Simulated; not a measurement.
The calculation used an electronic-structure code, DFT PBE, scalar-relativistic, plane waves, PAW. All cells share a 420 eV cutoff and Γ-centred k meshes spaced at most about 0.3 Å⁻¹ (2π included). No spin polarisation in the final relaxations.

All energies are static (0 K, no zero-point motion). Both are relaxed sheets, periodic along a and b.

Two relaxed structures of ScF₃:

1.

```
Sc F
1.0
     3.21378    0.00000    0.00000
     0.00000    4.06000    0.00000
     0.00000    0.00000   28.42437
Sc F
1 3
Direct
  0.00000 0.00000 0.29904
  0.00000 0.50000 0.29904
  0.50000 0.00000 0.25434
  0.50000 0.00000 0.34374
```

2.

```
Sc F
1.0
     3.49716    0.00000    0.00000
    -1.74858    3.02863    0.00000
     0.00000    0.00000   27.83358
Sc F
1 3
Direct
  0.66667 0.33333 0.30539
  0.00000 0.00000 0.26035
  0.00000 0.00000 0.35043
  0.33333 0.66667 0.30539
```

Question: Which form is favoured at zero pressure, and by what margin per atom?

Answer: Cell 1 is lower, by 0.39 eV/atom. Cell 1 has layer group pmmm (No. 37), 3.3 Å²/atom and a gap of 6.12 eV on its mesh; cell 2 has layer group p-6m2 (No. 78), 2.6 Å²/atom and a gap of 4.78 eV. Counting F atoms around Sc (those within 1.25 times the shortest such distance or 1.15 times the sum of covalent radii, 1.27 where that leaves under three; a plus sign parts nearer from farther groups), cell 1 has Sc 6 and cell 2 has Sc 3+6. In cell 1, Sc at height 1.27 Å has 6 F at 2.03–2.05 Å; F at height 1.27 Å has 2 Sc at 2.03 Å; F at height 0.00 Å has 2 Sc at 2.05 Å. In cell 2, Sc at height 1.25 Å has 3 F at 2.02 Å; F at height 0.00 Å has 3 Sc at 2.38 Å and 4 F at 2.38–2.51 Å; F at height 1.25 Å has 3 Sc at 2.02 Å. Both come from invented guesses.

Kohn–Sham gaps at this level usually fall short of measured ones. With atoms moved at random, pmmm came back. Other cells relaxed within their symmetry can be saddle points.

Run times: of two of the runs behind this (PBE cell relaxation; inputs of 4 atoms), the shorter needed 22 s of wall time and the longer 60 s, on one thread of Arm Neoverse N1. Launch command: `dft run input.yaml --threads 1 --pin off --max-ram 2560MiB --backend cpu --events-out ev --progress --plain --runs-dir out`. The hosts were shared, so the times are rough. The program was a development build.
